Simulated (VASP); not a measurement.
# CdO (P6_3mc) in VASP: further runs

One crystal, CdO, is run at these levels: LDA, HSE06; tasks: single point.

Program: VASP 6.6.1. These are calculated values, not measurements. Logs are shortened: lines on timing, memory, paths and dates and some standing lists are left out, and cuts for length are marked.

### 1 The structure

The structure is hexagonal, space group P6_3mc (No. 186). Conventional cell: a = 3.174 Å, b = 3.174 Å, c = 5.113 Å, α = 90.00°, β = 90.00°, γ = 120.00°. Around Cd (site symmetry 3m) lie 4 O at 1.93 to 1.94 Å. O (site symmetry 3m) is surrounded by 4 Cd at 1.93 to 1.94 Å.

Measurements of this composition are mostly on another form, of space group No. 225.

### 2 Single point, LDA

Contents of INCAR:

```
SYSTEM = CdO
ALGO = Normal
EDIFF = 1E-6
ENCUT = 520
GGA = CA
ISIF = 2
ISMEAR = -1
LASPH = .True.
LCHARG = .False.
LREAL = .False.
LWAVE = .False.
NELM = 100
PREC = Accurate
SIGMA = 0.05
```

Contents of KPOINTS:

```
k-points
0
Gamma
  8 8 5
  0 0 0
```

Contents of POSCAR:

```
CdO
1.0
    3.1740000000      0.0000000000      0.0000000000
   -1.5870000000      2.7487646316      0.0000000000
    0.0000000000      0.0000000000      5.1130000000
Cd O
2 2
Direct
    0.3333333333      0.6666666667      0.0000000000
    0.6666666667      0.3333333333      0.5000000000
    0.3333333333      0.6666666667      0.3800000000
    0.6666666667      0.3333333333      0.8800000000
```

Potentials or basis: VASP PAW LDA potentials, release 64 (Cd, O).

The run is started by

```sh
> cat potpaw_LDA.64/Cd/POTCAR potpaw_LDA.64/O/POTCAR > POTCAR
> mpirun -np 1 vasp_std > vasp.out
```

OUTCAR:

```text
SYSTEM = CdO
   EDIFF = 1E-6
   ENCUT = 520
   GGA = CA
   ISIF = 2
   ISMEAR = -1
   LASPH = .True.
   LREAL = .False.
   NELM = 100
   PREC = Accurate

 ion  position               nearest neighbor table
   1  0.333  0.667  0.000-   4 1.93   4 1.93   4 1.93   3 1.94   2 3.15   2 3.15   2 3.15   2 3.15
                             2 3.15   2 3.15
   2  0.667  0.333  0.500-   3 1.93   3 1.93   3 1.93   4 1.94   1 3.15   1 3.15   1 3.15   1 3.15
                             1 3.15   1 3.15
   3  0.333  0.667  0.380-   2 1.93   2 1.93   2 1.93   1 1.94
   4  0.667  0.333  0.880-   1 1.93   1 1.93   1 1.93   2 1.94

  LATTYP: Found a hexagonal cell.
 ALAT       =     3.1740000000
 C/A-ratio  =     1.6109010712

  Lattice vectors:

 A1 = (   3.1740000000,   0.0000000000,   0.0000000000)
 A2 = (  -1.5870000000,   2.7487646316,   0.0000000000)
 A3 = (   0.0000000000,   0.0000000000,   5.1130000000)

Analysis of symmetry for initial positions (statically):
=====================================================================
 Subroutine PRICEL returns:
 Original cell was already a primitive cell.

 Routine SETGRP: Setting up the symmetry group for a
 hexagonal supercell.

 Subroutine GETGRP returns: Found 12 space group operations
 (whereof  6 operations were pure point group operations)
 out of a pool of 24 trial point group operations.

The static configuration has the point symmetry C_3v.
 The point group associated with its full space group is C_6v.

Analysis of symmetry for dynamics (positions and initial velocities):
=====================================================================
 Subroutine PRICEL returns:
 Original cell was already a primitive cell.

 Routine SETGRP: Setting up the symmetry group for a
 hexagonal supercell.

 Subroutine GETGRP returns: Found 12 space group operations
 (whereof  6 operations were pure point group operations)
 out of a pool of 24 trial point group operations.

The dynamic configuration has the point symmetry C_3v.
 The point group associated with its full space group is C_6v.

 Subroutine INISYM returns: Found 12 space group operations
 (whereof  6 operations are pure point group operations),
 and found     1 'primitive' translations

----------------------------------------------------------------------------------------

                                     Primitive cell

  volume of cell :      44.6088

  direct lattice vectors                    reciprocal lattice vectors
     3.174000000  0.000000000  0.000000000     0.315059861  0.181899896  0.000000000
    -1.587000000  2.748764632  0.000000000     0.000000000  0.363799792  0.000000000
     0.000000000  0.000000000  5.113000000     0.000000000  0.000000000  0.195579894

  length of vectors
     3.174000000  3.174000000  5.113000000     0.363799792  0.363799792  0.195579894

  position of ions in fractional coordinates (direct lattice)
     0.333333333  0.666666667  0.000000000
     0.666666667  0.333333333  0.500000000
     0.333333333  0.666666667  0.380000000
     0.666666667  0.333333333  0.880000000

  ion indices of the primitive-cell ions
   primitive index   ion index
                 1           1
                 2           2
                 3           3
                 4           4

----------------------------------------------------------------------------------------

 KPOINTS: k-points

Automatic generation of k-mesh.
 Grid dimensions read from file:
 generate k-points for:    8    8    5

 Generating k-lattice:

  Cartesian coordinates                     Fractional coordinates (reciprocal lattice)
     0.039382483  0.022737487  0.000000000     0.125000000 -0.000000000  0.000000000
     0.000000000  0.045474974  0.000000000     0.000000000  0.125000000  0.000000000
     0.000000000  0.000000000  0.039115979     0.000000000  0.000000000  0.200000000

  Length of vectors
     0.045474974  0.045474974  0.039115979

  Shift w.r.t. Gamma in fractional coordinates (k-lattice)
     0.000000000  0.000000000  0.000000000

 Subroutine IBZKPT returns following result:
 ===========================================

 Found     30 irreducible k-points:

 Following reciprocal coordinates:
            Coordinates               Weight
  0.000000  0.000000  0.000000      1.000000
  0.125000  0.000000  0.000000      6.000000
  0.250000  0.000000  0.000000      6.000000
  0.375000  0.000000  0.000000      6.000000
  0.500000  0.000000  0.000000      3.000000
  0.125000  0.125000  0.000000      6.000000
[... 16 lines left out ...]
  0.250000  0.000000  0.400000     12.000000
  0.375000  0.000000  0.400000     12.000000
 [... further k-points ...]
   k-points           NKPTS =     30   k-points in BZ     NKDIM =     30   number of bands    NBANDS=     22
   number of dos      NEDOS =    301   number of ions     NIONS =      4
   total plane-waves  NPLWV =  23040
   dimension x,y,z NGX =    24 NGY =   24 NGZ =   40
   dimension x,y,z NGXF=    48 NGYF=   48 NGZF=   80
   ions per type =               2   2
   NGX,Y,Z   is equivalent  to a cutoff of  12.57, 12.57, 13.01 a.u.
   NGXF,Y,Z  is equivalent  to a cutoff of  25.14, 25.14, 26.01 a.u.
 SYSTEM =  CdO
   PREC   = accura    normal or accurate (medium, high low for compatibility)
   ISTART =      0    job   : 0-new  1-cont  2-samecut
   ICHARG =      2    charge: 1-file 2-atom 10-const
   ISPIN  =      1    spin polarized calculation?
   LNONCOLLINEAR =      F non collinear calculations
   LSORBIT =      F    spin-orbit coupling
   LASPH  =      T    aspherical Exc in radial PAW
   ENCUT  =  520.0 eV  38.22 Ry    6.18 a.u.   5.90  5.90  9.51*2*pi/ulx,y,z
   NELM   =    100;   NELMIN=  2; NELMDL= -5     # of ELM steps
   EDIFF  = 0.1E-05   stopping-criterion for ELM
   LREAL  =      F    real-space projection
   EDIFFG = 0.1E-04   stopping-criterion for IOM
   NSW    =      0    number of steps for IOM
   IBRION =     -1    ionic relax: 0-MD 1-quasi-New 2-CG
   NFREE  =      0    steps in history (QN), initial steepest desc. (CG)
   ISIF   =      2    stress and relaxation
   ISYM   =      2    0-nonsym 1-usesym 2-fastsym
   POTIM  = 0.5000    time-step for ionic-motion
   TEBEG  =    0.0;   TEEND  =   0.0 temperature during run
   PSTRESS=    0.0 pullay stress
   NELECT =      36.0000    total number of electrons
   NUPDOWN=      -1.0000    fix difference up-down
   EMIN   =  10.00;   EMAX   =-10.00  energy-range for DOS
   EFERMI =   0.00;   METHOD = LEGACY
   ISMEAR =    -1;   SIGMA  =   0.05  broadening in eV -4-tet -1-fermi 0-gaus
   EFERMI_NEDOS =   21; number of points for ismear=-14 and -15
   IALGO  =     38    algorithm
   IMIX   =      4    mixing-type and parameters
     AMIX     =   0.40;   BMIX     =  1.00
     AMIX_MAG =   1.60;   BMIX_MAG =  1.00
  volume/ion in A,a.u.               =      11.15        75.26
  Fermi-wavevector in a.u.,A,eV,Ry     =   1.524178  2.880278 31.607931  2.323117
  Thomas-Fermi vector in A             =   2.632520
   LORBIT       =      0    0 simple, 1 ext, 2 COOP (PROOUT), +10 PAW based schemes
   GGA     = CA    functional components
   LHFCALC =     F    Hartree Fock is set to
   AEXX    =    0.0000 exact exchange contribution
   IVDW    =     0    specifies the selected vdW correction
   LEPSILON=     F    determine dielectric tensor
   LRPA    =     F    only Hartree local field effects (RPA)
 non-spin polarized calculation
  energy-cutoff  :      520.00
  volume of cell :       44.61
 maximum number of plane-waves:      1216
 NGX is ok and might be reduce to    24
   NGX = 11   NGY = 11   NGZ = 19

 number of electron      35.9999979 magnetization

 Free energy of the ion-electron system (eV)
  ---------------------------------------------------
  ext. energy  EPLUGINS =         0.00000000
  ---------------------------------------------------
  free energy    TOTEN  =       -14.56385631 eV

  energy without entropy =      -14.56301258  energy(sigma->0) =      -14.56343444

 E-fermi :   4.2740     XC(G=0): -12.8029

 val. band max:        4.2443134380   @ k =   0.0000   0.0000   0.0000
 cond. band min:       4.5871421401   @ k =   0.0000   0.0000   0.2000
 fundamental gap:      0.3428287021
 Fermi energy:         4.2740333870

 k-point     1 :       0.0000    0.0000    0.0000
  band No.  band energies     occupation
      1     -15.9050      2.00000
      2     -15.2518      2.00000
      3      -5.4571      2.00000
      4      -5.4571      2.00000
      5      -5.3851      2.00000
      6      -5.0781      2.00000
[... 14 lines left out ...]
     21      11.1822      0.00000
     22      17.8051      0.00000

 k-point     2 :       0.1250    0.0000    0.0000
  band No.  band energies     occupation
      1     -15.8152      2.00000
      2     -15.2164      2.00000
      3      -5.5148      2.00000
      4      -5.3548      2.00000
      5      -5.2716      2.00000
      6      -5.0299      2.00000
[... 14 lines left out ...]
     21      11.2649      0.00000
     22      15.6284      0.00000

 k-point     3 :       0.2500    0.0000    0.0000
  band No.  band energies     occupation
      1     -15.5961      2.00000
      2     -15.1393      2.00000
      3      -5.5364      2.00000
      4      -5.1451      2.00000
      5      -5.1237      2.00000
      6      -4.7509      2.00000
[... 14 lines left out ...]
     21      11.4496      0.00000
     22      13.4486      0.00000

 k-point     4 :       0.3750    0.0000    0.0000
  band No.  band energies     occupation
      1     -15.3686      2.00000
      2     -15.0820      2.00000
      3      -5.4998      2.00000
      4      -5.0128      2.00000
      5      -4.9179      2.00000
      6      -4.2040      2.00000
[... 14 lines left out ...]
     21      11.6602      0.00000
     22      12.9159      0.00000

 k-point     5 :       0.5000    0.0000    0.0000
  band No.  band energies     occupation
      1     -15.2654      2.00000
      2     -15.0713      2.00000
      3      -5.4913      2.00000
      4      -4.9832      2.00000
      5      -4.7038      2.00000
      6      -4.2006      2.00000
[... 14 lines left out ...]
     21      11.3845      0.00000
     22      13.4376      0.00000

 k-point     6 :       0.1250    0.1250    0.0000
  band No.  band energies     occupation
      1     -15.6608      2.00000
      2     -15.1605      2.00000
      3      -5.4811      2.00000
      4      -5.2735      2.00000
      5      -5.1112      2.00000
      6      -4.9257      2.00000
[... 14 lines left out ...]
     21      11.4162      0.00000
     22      14.2918      0.00000

 k-point     7 :       0.2500    0.1250    0.0000
  band No.  band energies     occupation
      1     -15.4370      2.00000
      2     -15.0963      2.00000
      3      -5.3998      2.00000
      4      -5.1391      2.00000
      5      -4.9135      2.00000
      6      -4.5671      2.00000
[... 324 lines left out ...]
      6      -3.9838      2.00000
[... 14 lines left out ...]
     21      11.5312      0.00000
     22      12.6760      0.00000

 k-point    21 :       0.0000    0.0000    0.4000
  band No.  band energies     occupation
      1     -15.6561      2.00000
      2     -15.4522      2.00000
      3      -5.4062      2.00000
      4      -5.3748      2.00000
      5      -5.3748      2.00000
      6      -5.2593      2.00000
[... 14 lines left out ...]
     21      13.0029      0.00000
     22      14.6865      0.00000

 k-point    22 :       0.1250    0.0000    0.4000
  band No.  band energies     occupation
      1     -15.5838      2.00000
      2     -15.3968      2.00000
      3      -5.5003      2.00000
      4      -5.3328      2.00000
      5      -5.2529      2.00000
      6      -5.1997      2.00000
[... 14 lines left out ...]
     21      13.2042      0.00000
     22      14.8129      0.00000

 k-point    23 :       0.2500    0.0000    0.4000
  band No.  band energies     occupation
      1     -15.4116      2.00000
      2     -15.2690      2.00000
      3      -5.5439      2.00000
      4      -5.3901      2.00000
      5      -4.9661      2.00000
      6      -4.8764      2.00000
[... 14 lines left out ...]
     21      13.3055      0.00000
     22      13.9162      0.00000

 k-point    24 :       0.3750    0.0000    0.4000
  band No.  band energies     occupation
      1     -15.2423      2.00000
      2     -15.1529      2.00000
      3      -5.5518      2.00000
      4      -5.3930      2.00000
      5      -4.7144      2.00000
      6      -4.4118      2.00000
[... 14 lines left out ...]
     21      12.3928      0.00000
     22      12.8497      0.00000

 [... further k-points ...]
[... 5 lines left out ...]
  --------------------------------------------------------------------------------------
  -------------------------------------------------------------------------------------
  Total       25.9306330     25.9306330     24.7101401      0.0000000      0.0000000      0.0000000
  in kB      931.3296557    931.3296557    887.4941962      0.0000000      0.0000000      0.0000000
  external PRESSURE =     916.7178359 kB  Pullay stress =       0.0000000 kB

 VOLUME and BASIS-vectors are now :
 -----------------------------------------------------------------------------
  energy-cutoff  :      520.00
  volume of cell :       44.61
      direct lattice vectors                 reciprocal lattice vectors
     3.174000000  0.000000000  0.000000000     0.315059861  0.181899896  0.000000000
    -1.587000000  2.748764632  0.000000000     0.000000000  0.363799792  0.000000000
     0.000000000  0.000000000  5.113000000     0.000000000  0.000000000  0.195579894

 POSITION                                       TOTAL-FORCE (eV/Angst)
 -----------------------------------------------------------------------------------
     -0.00000      1.83251      0.00000         0.000000      0.000000      0.009215
      1.58700      0.91625      2.55650         0.000000     -0.000000      0.009215
     -0.00000      1.83251      1.94294         0.000000      0.000000     -0.009215
      1.58700      0.91625      4.49944        -0.000000      0.000000     -0.009215
 -----------------------------------------------------------------------------------
    total drift:                                0.000000      0.000001      0.000877

  FREE ENERGIE OF THE ION-ELECTRON SYSTEM (eV)
  ---------------------------------------------------
  free  energy   TOTEN  =       -14.5638563085 eV

  energy  without entropy=      -14.5630125760  energy(sigma->0) =      -14.56343444
```

It took 9 s on 1 thread of Intel Xeon 6975P-C (Granite Rapids), shared host; peak memory 0.15 GiB.

Results:

| Property | Result |
| --- | --- |
| Free energy | -14.5639 eV |
| Pressure | 91.7 GPa |
| Largest force | 0.009 eV/Å |
| Band gap on the k mesh | none (metal or under the smearing width) |

Forces on the atoms (eV/Å):
```
Cd   0.000  0.000  0.009
Cd   0.000  0.000  0.009
O    0.000  0.000 -0.009
O    0.000  0.000 -0.009
```

Levels at points of the mesh, in eV from the Fermi level:
```
           k point  band 14  band 15  band 16  band 17  band 18  band 19  band 20  band 21  band 22
(0.00, 0.00, 0.00)    -1.31    -1.31    -0.82    -0.42    -0.03    -0.03     4.56     6.91    13.53
(0.50, 0.00, 0.00)    -5.25    -4.12    -3.58    -1.86    -1.46     5.11     5.72     7.11     9.16
```

Caveat: the pressure on the cell as given is tens of GPa.

### 3 Single point, HSE06

POSCAR is that of step 2.

Contents of INCAR.step1:

```
SYSTEM = CdO
ALGO = Normal
EDIFF = 1E-5
ENCUT = 520
GGA = PE
ISIF = 2
ISMEAR = -1
LASPH = .True.
LCHARG = .False.
LREAL = .False.
LWAVE = .True.
NELM = 100
PREC = Accurate
SIGMA = 0.05
```

Contents of INCAR.step2:

```
SYSTEM = CdO
ALGO = Normal
EDIFF = 1E-6
ENCUT = 520
GGA = PE
HFSCREEN = 0.2
ISIF = 2
ISMEAR = -1
ISTART = 1
LASPH = .True.
LCHARG = .False.
LHFCALC = .True.
LREAL = .False.
LWAVE = .False.
NELM = 100
PREC = Accurate
PRECFOCK = Fast
SIGMA = 0.05
```

Contents of KPOINTS:

```
k-points
0
Gamma
  6 6 4
  0 0 0
```

Potentials or basis: VASP PAW PBE potentials, release 64 (Cd, O).

The run is started by

```sh
> cat potpaw_PBE.64/Cd/POTCAR potpaw_PBE.64/O/POTCAR > POTCAR
> cp INCAR.step1 INCAR
> mpirun -np 1 vasp_std > vasp.out
> cp INCAR.step2 INCAR
> mpirun -np 1 vasp_std > vasp.out
```

Run time: 26 min. Hardware: 1 thread of Intel Xeon 6975P-C (Granite Rapids), shared host; peak memory 0.28 GiB.

The run converged. Its results:

```yaml
Free_energy: -15.1052 eV
Pressure: 104.0 GPa
Largest_force: 0.007 eV/Å
Band_gap_on_the_k_mesh: 0.73 eV, direct
```

Forces on the atoms (eV/Å):
```
Cd   0.000  0.000 -0.007
Cd   0.000  0.000 -0.007
O    0.000  0.000  0.007
O    0.000  0.000  0.007
```

Stress tensor (GPa, compression positive):
```
105.63   0.00   0.00
  0.00 105.63   0.00
  0.00   0.00 100.61
```

Levels at points of the mesh, in eV from the valence-band top:
```
           k point  band 15  band 16  band 17  band 18  band 19  band 20  band 21  band 22
(0.00, 0.00, 0.00)    -1.36    -0.40     0.00     0.00     0.73     6.50     8.96    15.75
(0.50, 0.00, 0.00)    -4.32    -3.74    -1.93    -1.51     7.06     7.58     8.92    11.34
(0.00, 0.00, 0.50)    -0.69    -0.69    -0.69    -0.69     3.76     3.76    11.65    11.65
(0.50, 0.00, 0.50)    -2.50    -2.50    -2.26    -2.26     6.70     6.70    10.02    10.02
```

Caveat: the pressure on the cell as given is tens of GPa; the PAW data sets were made with another functional, which shifts forces and pressure a little.
